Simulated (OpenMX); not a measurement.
## VAs in OpenMX: the effect of dispersion

Crystal: VAs.

```
V As
1.0
     3.06811    0.00000    0.00000
     0.00000    3.06811    0.00000
     0.00000    0.00000    3.06811
V As
1 1
Direct
  0.00000 0.00000 0.00000
  0.50000 0.50000 0.50000
```

The cell was built by a generator and needn't be a form met in nature.

Alike in all runs:

```yaml
Program: OpenMX 3.8.5
Task: single point
Functional: PBE
Potentials_or_basis: OpenMX 2013 PBE set, V6.0-s3p2d2, As7.0-s3p2d2, grid cutoff 500 Ry
k_mesh: 7 × 7 × 7
Occupations: fermi-dirac, width 0.05 eV
Spin: collinear spin, ferromagnetic start
Starting_moments: "[2.0, 0.0] μB"
```

| dispersion | pressure (GPa) |
| --- | --- |
| none | ? |
| D3 | -3.0 |
| D3(BJ) | -4.1 |
| D4 | -1.8 |

Problem. What does the run with dispersion none give?

Solution. Pressure 3.2 GPa.

Caveats: the basis of atomic orbitals isn't converged, which shifts pressures, moduli and gaps; pairwise dispersion overbinds metals, which lowers pressure and volume (some runs).

Run times: 4 timed runs behind this (inputs of 2 atoms) needed 14 min of wall time each, on one thread of Intel Xeon at 2.5 GHz (Skylake/Cascade Lake). Among them: PBE+D3(BJ) single point, 14 min; PBE+D3 single point, 14 min. The times give a sense of scale, and aren't a controlled comparison. The hosts were shared with other jobs.
